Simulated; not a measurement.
# HgS (rocksalt type): maximally localised Wannier functions, part 2 of 3

Where do the localised orbitals of HgS (rocksalt type) sit, how far are they spread, and how do the settings change that? The runs, in order: PBE, anion s p, 6×6×6; PBE, anion s p, 4×4×4; PBE, anion s p, 8×8×8; PBE, anion p, 6×6×6; PBE, metal d and anion p, 6×6×6; PBE, metal d, 6×6×6; r2SCAN, anion s p, 6×6×6; r2SCAN, anion p, 6×6×6 (level, trial orbitals, Wannier mesh).

Plane waves, PAW; no spin-orbit coupling unless a run is so named.

## (6) PBE, metal d and anion p, 6×6×6

input.yaml

```yaml
crystal:
  lattice:
    - [0.0, 2.7573210706, 2.7573210706]
    - [2.7573210706, 0.0, 2.7573210706]
    - [2.7573210706, 2.7573210706, 0.0]
  atoms:
    - { symbol: Hg, position: [0.0, 0.0, 0.0] }
    - { symbol: S, position: [0.5, 0.5, 0.5] }
kpoints:
  mp_grid: { grid: [6, 6, 6] }
  band_path:
    path:
      - [[0.0, 0.0, 0.0], [0.5, 6.924531640996e-36, 0.5], [0.625, 0.25, 0.625]]
      - [[0.375, 0.375, 0.75], [0.0, 0.0, 0.0], [0.5, 0.5, 0.5], [0.5, 0.25, 0.75], [0.5, 6.924531640996e-36, 0.5]]
    npoints: 10
hamiltonian:
  xc: pbe
scf:
  occupations: { method: fermi_dirac, width: 0.02 }
  n_extra_bands: 6
output:
  forces: false
  stress: false
  eigenvalues: true
  wannier:
    kmesh: [6, 6, 6]
    projections: [{ species: Hg, l: d, shell: 5 }, { species: S, l: p, shell: 3 }]
    minimise: true
    write_hr: true
    conv_tol: 1.0e-08
    max_iter: 3000
```

Launch:

```bash
$ dft run input.yaml --threads 4 --pin off --max-ram 3686MiB --backend cpu --events-out ev --progress --plain --runs-dir out
```

The log of the run:

```text
Warning: RAYON_NUM_THREADS=4 ignored (pool sized by the plan → 4); use --threads N
scf.n_extra_bands = 6 over 13 filled bands (N_el = 26.0): the run solves 19 bands
Engine: dft, aarch64-unknown-linux-gnu
Pseudopotentials: kind: paw
Pseudopotential: Hg, paw, valence charge 20, recommended cutoff 420 eV (normal), Hg.paw
Pseudopotential: S, paw, valence charge 6, recommended cutoff 420 eV (normal), S.paw
Functional definition: PBE
  parameter kappa = 0.804
  parameter beta = 0.06672455060314922
  exchange = pbe_x(kappa = kappa, mu = beta*pi^2/3)
  correlation = pbe_c(beta = beta)
Crystal: 2 atoms, lattice volume = 41.927 Å³
Basis set: ecut = 420 eV, 869 PW (Γ)
Bands: 19, of which v1, the nominal top of the filled ones, is band 13 counted from 1 (12 counted from 0)
Symmetry: 48 space group operations
Space group: Fm-3m (ITA 225), of the structure as read, at distance tolerance 3.5e-5 Å
k-points: 16 of 216
Non-local potential: Hg, projectors of the file, l = 0: 3, l = 1: 2, l = 2: 2, l = 3: 1
Non-local potential: S, projectors of the file, l = 0: 2, l = 1: 2, l = 2: 2
PAW form: soft (Blöchl's): semilocal exchange-correlation on the pseudo side does not see the compensation charge
PAW one-centre angular grid: Hg, 590 points (default); XC on 64 Gauss nodes
PAW one-centre angular grid: S, 110 points (default); XC on 64 Gauss nodes
Initial density: superposition of atomic densities (neutral atoms: chi_scale 0, normalization atom), corrected by the library's trained network
Initial wavefunctions: pseudopotential atomic-orbital guess
Functional: x = pbe(κ = 0.804, μ = 0.2195149727645171), c = pbe(β = 0.06672455060314922)
SCF iter   1: F=—  HF=-14715.413649 eV  |F-HF|=—  |Δ(HF+E_count)|=         —  Δρ=1.92e-3  dr2=1.92e-3  ethr=1.77e-3  ⟨swp⟩=5.7  Hψ=1491  notcnv=0
preconditioner: auto → none  [insulator: Δε(μ)=0.134 eV  Ē_g=13.385 eV  σ=0.020 eV  W_gap=0.84  n_scr=14 (ndim 8)  ℏωp=24.3 eV  f_vac=0.007  D(μ)=1.75/eV (n_scr^D=14)  ε∞_Penn≈4.3]
SCF iter   2: F=—  HF=-14715.414090 eV  |F-HF|=—  |Δ(HF+E_count)|=   4.41e-4  Δρ=8.51e-4  dr2=4.21e-4  ethr=7.38e-6  ⟨swp⟩=2.2  Hψ=584  notcnv=0  defer=18
SCF iter   3: F=—  HF=-14715.414047 eV  |F-HF|=—  |Δ(HF+E_count)|=   4.32e-5  Δρ=3.71e-4  dr2=4.18e-5  ethr=1.62e-6  ⟨swp⟩=2.1  Hψ=398  notcnv=0  defer=18
SCF iter   4: F=—  HF=-14715.414032 eV  |F-HF|=—  |Δ(HF+E_count)|=   1.45e-5  Δρ=7.54e-5  dr2=1.55e-6  ethr=1.61e-7  ⟨swp⟩=2.1  Hψ=444  notcnv=0  defer=18
iter 5 did not close the SCF: its close was put off for the readings that it lacked (scf_convergence_deferred on its scf_iter line)
SCF iter   5: F=-14715.414033 eV  HF=-14715.414033 eV  |F-HF|=1.08e-8  |Δ(HF+E_count)|=   6.34e-7  Δρ=1.22e-5  dr2=3.44e-8  ethr=5.97e-9  ⟨swp⟩=2.8  Hψ=462  notcnv=0  defer=18
SCF iter   6: F=-14715.414033 eV  HF=-14715.414033 eV  |F-HF|=6.37e-10  |Δ(HF+E_count)|=   2.43e-8  Δρ=1.12e-6  dr2=1.35e-10  ethr=1.32e-10  ⟨swp⟩=4.6  Hψ=1051  notcnv=0
SCF 1 converged in 6 iterations: F = -14715.414033 eV  dr2 = 1.35e-10
NSCF: frozen V_eff on 62 k-points
NSCF: frozen V_eff on 19 k-points
WARN: eigensolver did not converge (k=4): 1 band(s) unlocked after 20 sweeps at ethr=1.44e-12 eV (storage-precision floor; scheduled 1.00e-12 eV) (lowest unlocked band 18, counted from 0; max residual 2.89e-6 eV among the unlocked bands, 2.89e-6 eV over every band; other slots of this pass that fall short are told together in one closing line; warning suppressed until the next SCF loop or pass starts)
the Wannier pass solved 19 of the 216 points of its mesh, and has the states at the others by symmetry: states obtained by the crystal's operations at points that were solved too leave a residual of 3.03e-13 eV (read by the count's bands and the next), within 4.17e-6 eV
SCF converged after 6 iterations
Free energy (F): -14715.414033 eV
Harris-Foulkes:  -14715.414033 eV  (|F-HF|=6.37e-10)
Internal energy: -14715.411399 eV  (E = F + TS)
E sigma→0 (E₀):  -14715.412716 eV
Entropy (-TS):   -0.002634 eV (-1.317 meV/atom)
Fermi energy:    11.036510 eV
--- Per-component energies (eV) ---
  E_band       = -423.963288
  E_kinetic    = 708.774810
  E_local      = -2987.243416  (includes V_loc(G=0)·N_el)
  E_nonlocal   = 102.647084
  E_hartree    = 1272.985209
  E_xc         = -316.601548
  E_vxc        = -348.579670  (∫ρ·V_xc dr)
  E_paw        = -10544.657525  (= ΣΔE_a)
  E_vpaw       = -445.533357  (= ΣTr[D̂ρ^β])
  E_aug_tail   = 0.000923  (compensation charges beyond the density's cutoff)
  E_ewald      = -2951.316935
  E_smearing   = -0.002634  (= −TS)
  E_closure    = -0.000000  (closes the sum)
  Σ components = -14715.414033   (vs F -14715.414033, Δ=0.00e0)
--- Band table (eV; the first three rows and the last of 16) ---
  k-point 0: bands = ["-103.2819", "-51.7564", "-51.7564", "-51.7564", "-2.4758", "4.5923", "4.5923", "4.5923", "4.6010", "4.6010", "9.6141", "9.6141", "9.6141", "10.1591", "20.4726", "20.4726", "20.4726", "21.6136", "22.0614"]
  k-point 1: bands = ["-103.2819", "-51.7569", "-51.7565", "-51.7565", "-2.2273", "4.4250", "4.4250", "4.5061", "4.6785", "4.6785", "7.6548", "9.9619", "9.9619", "12.2319", "18.1814", "19.3281", "19.3281", "21.3874", "21.3874"]
  k-point 2: bands = ["-103.2819", "-51.7579", "-51.7566", "-51.7566", "-1.6290", "4.0511", "4.1198", "4.1198", "4.8555", "4.8555", "6.2788", "10.6820", "10.6820", "13.8365", "16.2286", "17.3103", "17.3103", "21.8739", "22.2535"]
  k-point 15: bands = ["-103.2818", "-51.7581", "-51.7575", "-51.7572", "-1.3596", "4.3524", "4.3942", "4.7054", "5.0622", "5.5455", "7.0310", "7.3076", "7.9622", "12.1221", "17.8056", "18.4855", "19.0389", "22.6993", "24.1084"]
Wannier search: line search 1 of at most 3000: gauge-dependent spread (as the search counts it) 1.0210390 Å², largest recent change 4.9e-2 Å² and fall left 7.7e-5 Å² against conv_tol 1.0e-8 Å², 0 stops escaped
```

Wall time 2.7 s (4 threads of Arm Neoverse N1, shared host); peak memory 0.35 GiB.

The eigensolver's warning concerns residuals under 0.0001 eV, too small to move the results.

wannier.win names the bands that the functions span: 6-13 (counted from 1; 13 are filled by count, though the bands overlap).

The head of wannier.spreads.toml:

```toml
omega_i_ang2 = 12.041879946904004
omega_d_ang2 = 0.0000000000000000000000000677463291641934
omega_od_ang2 = 0.9181128147593417
omega_total_ang2 = 12.959992761663345
least_projectability = 0.6094270932180392
b_vectors_match_mmn = true
n_iter = 41
converged = true
rejected_fitted_steps = 0
```

The functions (centres in Å, on-site energies from the highest level of the last filled band):

| n | x | y | z | spread (Å²) | on-site (eV) | nearest atoms | distance (Å) |
| --- | --- | --- | --- | --- | --- | --- | --- |
| 1 | 0.000 | 0.000 | 0.000 | 1.101 | -5.959 | Hg1 | 0.00 |
| 2 | 0.000 | 0.000 | 0.000 | 0.774 | -6.275 | Hg1 | 0.00 |
| 3 | 0.000 | 0.000 | 0.000 | 0.774 | -6.275 | Hg1 | 0.00 |
| 4 | 0.000 | 0.000 | 0.000 | 1.101 | -5.959 | Hg1 | 0.00 |
| 5 | 0.000 | 0.000 | 0.000 | 0.774 | -6.275 | Hg1 | 0.00 |
| 6 | 2.757 | 2.757 | 2.757 | 2.812 | -3.270 | S2 | 0.00 |
| 7 | 2.757 | 2.757 | 2.757 | 2.812 | -3.270 | S2 | 0.00 |
| 8 | 2.757 | 2.757 | 2.757 | 2.812 | -3.270 | S2 | 0.00 |

The largest hoppings ⟨m, 0|H|n, R⟩, one of each Hermitian pair (signs follow the phases of the functions):

| m | n | R | distance (Å) | t (eV) |
| --- | --- | --- | --- | --- |
| 6 | 1 | 0 0 1 | 2.76 | -0.630 |
| 6 | 1 | 1 1 0 | 2.76 | 0.630 |
| 8 | 1 | 0 0 1 | 2.76 | -0.630 |
| 8 | 1 | 1 1 0 | 2.76 | 0.630 |
| 6 | 6 | 1 0 0 | 3.90 | 0.594 |
| 8 | 8 | 0 1 0 | 3.90 | 0.594 |
| 7 | 7 | 0 0 1 | 3.90 | 0.593 |
| 8 | 4 | 1 0 0 | 2.76 | -0.546 |

Interpolated bands at the corners of the path, eV from the highest level of the last filled band:

| point | e1 | e2 | e3 | e4 | e5 | e6 | e7 | e8 |
| --- | --- | --- | --- | --- | --- | --- | --- | --- |
| Γ | -6.49 | -6.49 | -6.49 | -6.48 | -6.48 | -1.47 | -1.47 | -1.47 |
| X | -6.77 | -6.30 | -6.02 | -6.02 | -5.37 | -4.73 | -2.76 | -2.76 |
| U | -6.82 | -6.70 | -6.37 | -6.08 | -5.80 | -4.35 | -3.93 | -1.69 |
| K | -6.82 | -6.70 | -6.37 | -6.08 | -5.80 | -4.35 | -3.93 | -1.69 |
| Γ | -6.49 | -6.49 | -6.49 | -6.48 | -6.48 | -1.47 | -1.47 | -1.47 |
| L | -7.50 | -7.10 | -7.10 | -6.14 | -6.14 | -5.12 | 0.00 | 0.00 |
| W | -6.87 | -6.58 | -6.58 | -6.02 | -5.58 | -4.10 | -3.54 | -3.54 |
| X | -6.77 | -6.30 | -6.02 | -6.02 | -5.37 | -4.73 | -2.76 | -2.76 |

Along the path each interpolated band stays within 0.02, 0.01, 0.01, 0.00, 0.01, 0.29, 0.24, 0.06 eV of the nearest computed level, from the lowest band up.

## (7) PBE, metal d, 6×6×6

Edit input.yaml of step 6 so:

```diff
@@ -26,3 +26,3 @@
     kmesh: [6, 6, 6]
-    projections: [{ species: Hg, l: d, shell: 5 }, { species: S, l: p, shell: 3 }]
+    projections: [{ species: Hg, l: d, shell: 5 }]
     minimise: true
```

Launch:

```bash
$ dft run input.yaml --threads 4 --pin off --max-ram 3686MiB --backend cpu --events-out ev --progress --plain --runs-dir out
```

The log of the run:

```text
Warning: RAYON_NUM_THREADS=4 ignored (pool sized by the plan → 4); use --threads N
scf.n_extra_bands = 6 over 13 filled bands (N_el = 26.0): the run solves 19 bands
[... 9 set-up lines as earlier in the session ...]
Crystal: 2 atoms, lattice volume = 41.927 Å³
Basis set: ecut = 420 eV, 869 PW (Γ)
Bands: 19, of which v1, the nominal top of the filled ones, is band 13 counted from 1 (12 counted from 0)
[... 2 set-up lines as earlier in the session ...]
k-points: 16 of 216
[... 8 set-up lines as earlier in the session ...]
SCF iter   1: F=—  HF=-14715.413649 eV  |F-HF|=—  |Δ(HF+E_count)|=         —  Δρ=1.92e-3  dr2=1.92e-3  ethr=1.77e-3  ⟨swp⟩=5.7  Hψ=1491  notcnv=0
preconditioner: auto → none  [insulator: Δε(μ)=0.134 eV  Ē_g=13.385 eV  σ=0.020 eV  W_gap=0.84  n_scr=14 (ndim 8)  ℏωp=24.3 eV  f_vac=0.007  D(μ)=1.75/eV (n_scr^D=14)  ε∞_Penn≈4.3]
SCF iter   2: F=—  HF=-14715.414090 eV  |F-HF|=—  |Δ(HF+E_count)|=   4.41e-4  Δρ=8.51e-4  dr2=4.21e-4  ethr=7.38e-6  ⟨swp⟩=2.2  Hψ=584  notcnv=0  defer=18
SCF iter   3: F=—  HF=-14715.414047 eV  |F-HF|=—  |Δ(HF+E_count)|=   4.32e-5  Δρ=3.71e-4  dr2=4.18e-5  ethr=1.62e-6  ⟨swp⟩=2.1  Hψ=398  notcnv=0  defer=18
SCF iter   4: F=—  HF=-14715.414032 eV  |F-HF|=—  |Δ(HF+E_count)|=   1.45e-5  Δρ=7.54e-5  dr2=1.55e-6  ethr=1.61e-7  ⟨swp⟩=2.1  Hψ=444  notcnv=0  defer=18
iter 5 did not close the SCF: its close was put off for the readings that it lacked (scf_convergence_deferred on its scf_iter line)
SCF iter   5: F=-14715.414033 eV  HF=-14715.414033 eV  |F-HF|=1.08e-8  |Δ(HF+E_count)|=   6.34e-7  Δρ=1.22e-5  dr2=3.44e-8  ethr=5.97e-9  ⟨swp⟩=2.8  Hψ=462  notcnv=0  defer=18
SCF iter   6: F=-14715.414033 eV  HF=-14715.414033 eV  |F-HF|=6.37e-10  |Δ(HF+E_count)|=   2.43e-8  Δρ=1.12e-6  dr2=1.35e-10  ethr=1.32e-10  ⟨swp⟩=4.6  Hψ=1051  notcnv=0
SCF 1 converged in 6 iterations: F = -14715.414033 eV  dr2 = 1.35e-10
NSCF: frozen V_eff on 62 k-points
NSCF: frozen V_eff on 19 k-points
WARN: eigensolver did not converge (k=4): 1 band(s) unlocked after 20 sweeps at ethr=1.44e-12 eV (storage-precision floor; scheduled 1.00e-12 eV) (lowest unlocked band 18, counted from 0; max residual 2.89e-6 eV among the unlocked bands, 2.89e-6 eV over every band; other slots of this pass that fall short are told together in one closing line; warning suppressed until the next SCF loop or pass starts)
the Wannier pass solved 19 of the 216 points of its mesh, and has the states at the others by symmetry: states obtained by the crystal's operations at points that were solved too leave a residual of 3.03e-13 eV (read by the count's bands and the next), within 4.17e-6 eV
SCF converged after 6 iterations
Free energy (F): -14715.414033 eV
Harris-Foulkes:  -14715.414033 eV  (|F-HF|=6.37e-10)
Internal energy: -14715.411399 eV  (E = F + TS)
E sigma→0 (E₀):  -14715.412716 eV
Entropy (-TS):   -0.002634 eV (-1.317 meV/atom)
Fermi energy:    11.036510 eV
--- Per-component energies (eV) ---
  E_band       = -423.963288
  E_kinetic    = 708.774810
  E_local      = -2987.243416  (includes V_loc(G=0)·N_el)
  E_nonlocal   = 102.647084
  E_hartree    = 1272.985209
  E_xc         = -316.601548
  E_vxc        = -348.579670  (∫ρ·V_xc dr)
  E_paw        = -10544.657525  (= ΣΔE_a)
  E_vpaw       = -445.533357  (= ΣTr[D̂ρ^β])
  E_aug_tail   = 0.000923  (compensation charges beyond the density's cutoff)
  E_ewald      = -2951.316935
  E_smearing   = -0.002634  (= −TS)
  E_closure    = -0.000000  (closes the sum)
  Σ components = -14715.414033   (vs F -14715.414033, Δ=0.00e0)
--- Band table (eV; the first three rows and the last of 16) ---
  k-point 0: bands = ["-103.2819", "-51.7564", "-51.7564", "-51.7564", "-2.4758", "4.5923", "4.5923", "4.5923", "4.6010", "4.6010", "9.6141", "9.6141", "9.6141", "10.1591", "20.4726", "20.4726", "20.4726", "21.6136", "22.0614"]
  k-point 1: bands = ["-103.2819", "-51.7569", "-51.7565", "-51.7565", "-2.2273", "4.4250", "4.4250", "4.5061", "4.6785", "4.6785", "7.6548", "9.9619", "9.9619", "12.2319", "18.1814", "19.3281", "19.3281", "21.3874", "21.3874"]
  k-point 2: bands = ["-103.2819", "-51.7579", "-51.7566", "-51.7566", "-1.6290", "4.0511", "4.1198", "4.1198", "4.8555", "4.8555", "6.2788", "10.6820", "10.6820", "13.8365", "16.2286", "17.3103", "17.3103", "21.8739", "22.2535"]
  k-point 15: bands = ["-103.2818", "-51.7581", "-51.7575", "-51.7572", "-1.3596", "4.3524", "4.3942", "4.7054", "5.0622", "5.5455", "7.0310", "7.3076", "7.9622", "12.1221", "17.8056", "18.4855", "19.0389", "22.6993", "24.1084"]
Wannier search: line search 1 of at most 3000: gauge-dependent spread (as the search counts it) 0.5663720 Å², largest recent change 4.4e-2 Å² and fall left 5.8e-5 Å² against conv_tol 1.0e-8 Å², 0 stops escaped
```

It took 2.3 s on 4 threads of Arm Neoverse N1, shared host; peak memory 0.34 GiB.

The eigensolver's warning concerns residuals under 0.0001 eV, too small to move the results.

wannier.win names the bands that the functions span: 6-10 (counted from 1; 13 are filled by count, though the bands overlap).

The head of wannier.spreads.toml:

```toml
omega_i_ang2 = 8.828105333812523
omega_d_ang2 = 0.00000000000000000000000004397773408584768
omega_od_ang2 = 0.5565121639786583
omega_total_ang2 = 9.384617497791181
least_projectability = 0.6074821738125933
b_vectors_match_mmn = true
n_iter = 30
converged = true
rejected_fitted_steps = 0
```

The functions (centres in Å, on-site energies from the highest level of the last filled band):

| n | x | y | z | spread (Å²) | on-site (eV) | nearest atoms | distance (Å) |
| --- | --- | --- | --- | --- | --- | --- | --- |
| 1 | 0.000 | 0.000 | 0.000 | 2.489 | -6.612 | Hg1 | 0.00 |
| 2 | 0.000 | 0.000 | 0.000 | 1.468 | -6.473 | Hg1 | 0.00 |
| 3 | 0.000 | 0.000 | 0.000 | 1.468 | -6.473 | Hg1 | 0.00 |
| 4 | 0.000 | 0.000 | 0.000 | 2.492 | -6.612 | Hg1 | 0.00 |
| 5 | 0.000 | 0.000 | 0.000 | 1.468 | -6.473 | Hg1 | 0.00 |

The largest hoppings ⟨m, 0|H|n, R⟩, one of each Hermitian pair (signs follow the phases of the functions):

| m | n | R | distance (Å) | t (eV) |
| --- | --- | --- | --- | --- |
| 1 | 1 | 1 1 -1 | 5.51 | 0.158 |
| 4 | 4 | 1 -1 -1 | 5.51 | 0.116 |
| 4 | 4 | 1 -1 1 | 5.51 | 0.116 |
| 5 | 3 | 1 0 0 | 3.90 | -0.085 |
| 3 | 5 | 1 0 0 | 3.90 | -0.085 |
| 5 | 2 | 0 1 0 | 3.90 | -0.085 |
| 2 | 5 | 0 1 0 | 3.90 | -0.085 |
| 2 | 3 | 1 -1 0 | 3.90 | -0.085 |
| 3 | 2 | 1 -1 0 | 3.90 | -0.085 |
| 2 | 2 | 0 1 -1 | 3.90 | 0.083 |
| 3 | 3 | 1 0 -1 | 3.90 | 0.083 |
| 5 | 5 | 0 0 1 | 3.90 | 0.083 |
| 1 | 4 | 1 -1 1 | 5.51 | 0.073 |
| 4 | 1 | 1 -1 1 | 5.51 | 0.073 |

Interpolated bands at the corners of the path, eV from the highest level of the last filled band:

| point | e1 | e2 | e3 | e4 | e5 |
| --- | --- | --- | --- | --- | --- |
| Γ | -6.49 | -6.49 | -6.49 | -6.48 | -6.48 |
| X | -6.77 | -6.30 | -6.02 | -6.02 | -5.37 |
| U | -6.81 | -6.69 | -6.37 | -6.08 | -5.84 |
| K | -6.81 | -6.69 | -6.37 | -6.08 | -5.84 |
| Γ | -6.49 | -6.49 | -6.49 | -6.48 | -6.48 |
| L | -7.50 | -7.10 | -7.10 | -6.14 | -6.14 |
| W | -6.90 | -6.58 | -6.58 | -6.02 | -5.50 |
| X | -6.77 | -6.30 | -6.02 | -6.02 | -5.37 |

Along the path each interpolated band stays within 0.02, 0.02, 0.07, 0.00, 0.17 eV of the nearest computed level, from the lowest band up.

(Continued in part 3 of 3.)
